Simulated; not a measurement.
# A series in volume per atom on LaZn

Plane-wave density functional theory, PAW datasets, Gaussian smearing 0.05 eV: one cell with all forces under 0.002 eV/angstrom; stress (xx yy zz yz xz xy) and pressure positive in compression; spin moments; energy counted from the lowest of this functional's runs near zero pressure. The results are calculated, by an electronic-structure code.

Cell of the first row (space group Pm-3m, No. 221):
```
CELL_PARAMETERS angstrom
3.68470 0.00000 0.00000
0.00000 3.68470 0.00000
0.00000 0.00000 3.68470
ATOMIC_POSITIONS crystal
La 0.00000 0.00000 0.00000
Zn 0.50000 0.50000 0.50000
```

Settings of every row: functional r2SCAN; exact exchange fraction 0; fraction rule fixed; exchange screening 0 Å⁻¹; dispersion rVV10; spin treatment none; moment partition spheres; spin axis none; wave cutoff 500 eV; k mesh 8x8x8; SCF start atoms; lower state search light; symmetry use detected.

Atom first moment, atom hubbard u: 0 on all atoms.

Limits: no spin-orbit coupling, which matters for these elements.

```
row  volume per atom (Å³)  pressure (GPa)  energy above zero pressure cell (meV per atom)
  1                25.014            2.29                                            7.27
  2                25.535            1.09                                            1.77
  3                26.056               0                                               0
  4                26.261            -0.4                                            0.25
  5                26.367               ?                                               ?
  6                26.577           -0.99                                            1.62
  7                27.099           -1.89                                            6.32
```

Question: what pressure and energy above zero pressure cell should row 5 give?

Worked fit of pressure. Take u = (V_r/V)^(2/3) − 1 with V_r = 26.159 Å³ an atom, which is twice the finite (Eulerian) strain; such expansions in the strain, on which the Birch-Murnaghan equation of state is built, carry the rest volume and the bulk modulus. The shown rows have u = 0.03029, 0.01623, 0.00263, -0.00259, -0.01051, -0.02326. Least squares give pressure = −0.203 + 76.76 × u + 183 × u² GPa; a straight line predicts inner rows, each left out in turn, worse (root mean square 0.05 against 0.00085 GPa). All shown rows lie on it to the printed digit. The pressure vanishes at u = 0.0026, or V = 26.06 Å³ an atom, and there the bulk modulus at fixed shape and fractions is B = −V dP/dV = (2/3)(1 + u) dP/du = 52 GPa. The withheld row has u = -0.00527, so the fit gives −0.203 + 76.76 × (-0.00527) + 183 × (-0.00527)² = -0.60 GPa.

The calculation gave -0.6 GPa. The fit meets it to the printed digit.

Worked fit of energy above zero pressure cell. Take u = (V_r/V)^(2/3) − 1 with V_r = 26.159 Å³ an atom, which is twice the finite (Eulerian) strain; such expansions in the strain, on which the Birch-Murnaghan equation of state is built, carry the rest volume and the bulk modulus. The shown rows have u = 0.03029, 0.01623, 0.00263, -0.00259, -0.01051, -0.02326. Least squares give energy above zero pressure cell = 0.063 − 48.75 × u + 9467 × u² meV per atom; a straight line predicts inner rows, each left out in turn, worse (root mean square 2.6 against 0.004 meV per atom). All shown rows lie on it to the printed digit. Its lowest point lies at u = 0.0026, or V = 26.06 Å³ an atom, and the curvature there gives the bulk modulus at fixed shape and fractions, B = (4/9)(1 + u)² E″(u)/V = 52 GPa. The withheld row has u = -0.00527, so the fit gives 0.063 − 48.75 × (-0.00527) + 9467 × (-0.00527)² = 0.58 meV per atom.

The calculation gave 0.58 meV per atom. The fit meets it to the printed digit.

Time and hardware: 7 timed runs behind this (inputs of 2 atoms) needed 1.7 to 1.9 s of wall time each (median 1.8 s), on 4 threads of Arm Neoverse V2. Launch command: `dft run input.yaml --threads 4 --pin off --max-ram 6144MiB --backend cpu --events-out ev --progress --plain --runs-dir out`. The hosts were shared, so the times are rough. The program was a development build.
